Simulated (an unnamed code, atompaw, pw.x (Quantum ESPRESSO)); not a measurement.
**lead: does the PAW (atompaw) potential hold in the solid?**

```
Element                 : lead
Generator               : atompaw 4.2.0.5
Type                    : PAW
Functional              : PBE
Relativity              : scalar-relativistic
Frozen core             : [Xe] 4f14 5d10
Valence charge          : 4
Reference configuration : 6s2 6p2
Partial waves           : 6s (bound): rc 2.20 bohr; 6s channel at 3.75 Ry: rc 2.20 bohr; 6p (bound): rc 3.00 bohr; 6p channel at 4.9 Ry: rc 3.00 bohr; 6d channel at 0.2 Ry: rc 3.00 bohr; 6d channel at 1.05 Ry: rc 2.45 bohr
Local potential         : troulliermartins scheme with l = 3 at -0.5 Ry, radius 2.40 bohr
Core correction         : smooth core density matched at 2.20 bohr
Augmentation charge     : sinc compensation charge, radius 2.45 bohr; PAW radius 3.00 bohr; waves and projectors: custom rrkj vanderbiltortho
```

Crystal test: sc Pb in pw.x 7.5, no spin, 10³ k-points, Fermi–Dirac smearing 0.01 Ry, cutoffs 40/400 Ry. The reference is all-electron LAPW (unnamed code) with the same functional, mesh and smearing; V0 and B0 come from Birch–Murnaghan fits to the pressures at five volumes. Errors are pseudo minus all-electron; Δ is the rms difference of the E(V) curves that follow from these fits, minima aligned, over ±6 % about the mean V0. Mesh and smearing are coarse, so the numbers serve the comparison and aren't converged zero-temperature values; the lattice is a test structure that the element need not adopt.

```tsv
V (Å³/atom)	P all-electron (GPa)	P pseudo (GPa)
32.825	1.89	1.21
33.689	0.81	0.19
34.553	-0.11	-0.69
35.417	-0.91	-1.45
36.281	-1.60	-2.10
```

All-electron: a0 = 3.254 Å (V0 = 34.44 Å³/atom), B0 = 34.9 GPa.

Pseudopotential: mean pressure error (GPa): -0.58; a0 (Å): 3.235; a0 error (%): -0.56; B0 error (%): +3.0; Δ (meV/atom): 4.5. This is a poor potential for the solid. The logarithmic derivative shows an extra or strongly shifted pseudo pole above the reference energy (d near 0.30 Ry).

Task: At the middle volume, how do free energy and pressure move when the wave cutoff is lowered (ecutrho held at 400 Ry)?

Result:

```csv
cutoff (Ry),shift of F (meV/atom),shift of P (GPa)
18,+3.5,+0.00
24,+1.3,-0.01
32,+0.1,+0.00
```

The run at the middle volume (56 k-points, 7 iterations) took about 7 s on one core of a shared host (Intel(R) Xeon(R) 6975P-C, 192 threads, 378 GiB, load 39).
